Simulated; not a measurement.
**GdIn3 in the AuCu3-type structure**

Computed with an electronic-structure code (plane waves, PAW, 420 eV cutoff): PBE, scalar-relativistic, collinear spin, 8×8×4 k-mesh, Gaussian smearing of 0.05 eV; PAW files: the program's generated set soft_2.

```cif
data_structure
_symmetry_space_group_name_H-M 'P 1'
_symmetry_Int_Tables_number 1
_cell_length_a 4.6740
_cell_length_b 6.6101
_cell_length_c 9.3481
_cell_angle_alpha 45.000
_cell_angle_beta 90.000
_cell_angle_gamma 90.000
_cell_volume 204.22
loop_
_atom_site_label
_atom_site_type_symbol
_atom_site_fract_x
_atom_site_fract_y
_atom_site_fract_z
_atom_site_occupancy
Gd1 Gd 0.00000 0.00000 0.00000 1
In1 In 0.00000 0.50000 0.00000 1
In2 In 0.50000 0.50000 0.75000 1
In3 In 0.50000 0.00000 0.25000 1
Gd2 Gd 0.00000 0.00000 0.50000 1
In4 In 0.00000 0.50000 0.50000 1
In5 In 0.50000 0.50000 0.25000 1
In6 In 0.50000 0.00000 0.75000 1
```

The cell came from substitution into a structure type; no database entry of this phase was matched, which doesn't show that none exists.

Magnetic state: antiferromagnetic, site spin moments Gd 7.05, -7.05 μB.

The cell above was scaled in volume, and shape and atoms were relaxed at each volume within its symmetry. Energies are counted from the cell above.

Cell and atoms are those of this level's equilibrium.

```json
{"V (Å³/atom)": "24.12", "ΔE (meV/atom)": "14.0", "P (GPa)": "3.4", "largest moment (μB)": "7.04"}
{"V (Å³/atom)": "24.51", "ΔE (meV/atom)": "7.2", "P (GPa)": "2.4", "largest moment (μB)": "7.04"}
{"V (Å³/atom)": "25.02", "ΔE (meV/atom)": "1.7", "P (GPa)": "1.1", "largest moment (μB)": "7.04"}
{"V (Å³/atom)": "25.53", "ΔE (meV/atom)": "0.0", "P (GPa)": "0.0", "largest moment (μB)": "7.05"}
{"V (Å³/atom)": "26.04", "ΔE (meV/atom)": "1.6", "P (GPa)": "-1.0", "largest moment (μB)": "7.05"}
{"V (Å³/atom)": "26.55", "ΔE (meV/atom)": "6.2", "P (GPa)": "-1.9", "largest moment (μB)": "7.05"}
{"V (Å³/atom)": "27.31", "ΔE (meV/atom)": "18.0", "P (GPa)": "-3.0", "largest moment (μB)": "7.05"}
{"V (Å³/atom)": "28.08", "ΔE (meV/atom)": "?", "P (GPa)": "?", "largest moment (μB)": "?"}
```

(1) Fill in the withheld row.

(2) What do the points give for the equilibrium volume, the bulk modulus and its pressure derivative (third-order Birch–Murnaghan)?

Answers:

(1) ΔE (meV/atom): 34.9, P (GPa): -4.0, largest moment (μB): 7.05.

(2) V0 = 25.52 Å³/atom, B0 = 52 GPa, B0′ = 4.8.

B0·V0 = 52.5 GPa × 25.52 Å³ = 8.36 eV/atom sets the scale: near the minimum ΔE ≈ ½ B0 V0 x², with x = V/V0 − 1, and a pressure of 0.5 GPa squeezes the volume by about 1 %. At the ends of the curve: x = −5.5 % predicts 12.6 meV/atom and the run gives 14.0; x = +10.0 % predicts 41.9 meV/atom and the run gives 34.9. The lopsidedness is anharmonic: atoms resist being pushed together more than being pulled apart.

Without a U the 4f levels of Gd lie too near the Fermi level, so their share of the states there, and what hangs on it, is overstated. These numbers lack spin–orbit coupling. The run wasn't fully tested for a lower electronic state. Site moments are of spin, integrated over atomic spheres. The run is a metal.

Timing: 8 of the runs behind this (inputs of 8 atoms) took 67 s to 4.4 min of wall time each (median 73 s), on 2 threads of Arm Neoverse V2. Launch command: `dft run input.yaml --threads 2 --pin off --max-ram 2662MiB --backend cpu --events-out ev --progress --plain --runs-dir out`. The hosts were shared, and the program was a development build.
